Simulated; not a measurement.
I started on an O site next to a Si vacancy in α-quartz SiO2, 71 atoms, charge −2

All numbers come from an electronic-structure code (PAW, plane waves, no spin–orbit coupling) at the single k point (¼, ¼, ¼) without its symmetry partners. The atoms were relaxed with PBEsol in a fixed cell; other functionals are single points on those atoms unless said otherwise. The valence top and gap of the host come from its small cell on a dense mesh, with the band extrema sought between the mesh points, lined up by the mean potential, PBEsol gap 5.72 eV, HSE06 gap 7.67 eV. The charge correction uses an assumed dielectric constant of 4.5.

Cell: a = 9.902 Å, b = 9.902 Å, c = 10.886 Å, α = 90.00°, β = 90.00°, γ = 120.00°.

Nearest atoms after relaxation, from the placed atom (for vacancies from the middle of the vacant sites): Si at 2.39 Å, O at 2.52 Å, O at 2.53 Å, O at 2.65 Å, Si at 3.16 Å, O at 3.21 Å, O at 3.22 Å, O at 3.32 Å.

Chemical potentials μ are those of reference phases of the elements at zero temperature by the same functional (the usual solids, diamond for C, grey Sn, and the molecules H2, N2, O2, F2, Cl2, Br2 and S8).

```csv
functional,E(defect) − E(host) − Σ nμ + q·E_VBM (eV),monopole (eV),alignment (eV),formation energy at E_F = VBM (eV),moment (μB),"wall time, shared host"
PBEsol,19.70,1.86,-0.45,21.11,1.0,6 min on 7 threads of Neoverse-V2 (relaxation)
HSE06,23.22,1.86,-0.45,24.63,1.0,11 min on 7 threads of Neoverse-V2
```

HSE06 one-electron levels near the gap (the ten most localised at most), from the host's valence top, not corrected for the charge's images:

| level (eV) | spin | filling | atoms sharing it | element of the atom with most weight |
| --- | --- | --- | --- | --- |
| 0.16 | up | 1.00 | 3.7 | O |
| 0.42 | up | 1.00 | 3.4 | O |
| 0.98 | down | 1.00 | 2.8 | O |
| 1.09 | up | 1.00 | 1.8 | O |
| 1.31 | down | 1.00 | 2.1 | O |
| 1.56 | up | 1.00 | 2.2 | O |
| 1.63 | down | 1.00 | 2.4 | O |
| 1.85 | up | 1.00 | 3.4 | O |
| 2.03 | down | 1.00 | 2.0 | O |
| 4.66 | down | 0.00 | 3.7 | I |

PBEsol tends to spread a hole over several anions where a hybrid would trap it on one, and single points on PBEsol atoms lack that distortion.

All elements are taken at their own reference at once; growth conditions shift these energies, within the limits that competing phases set.

One k point and a cell of this size can leave errors of several tenths of an eV in such numbers.
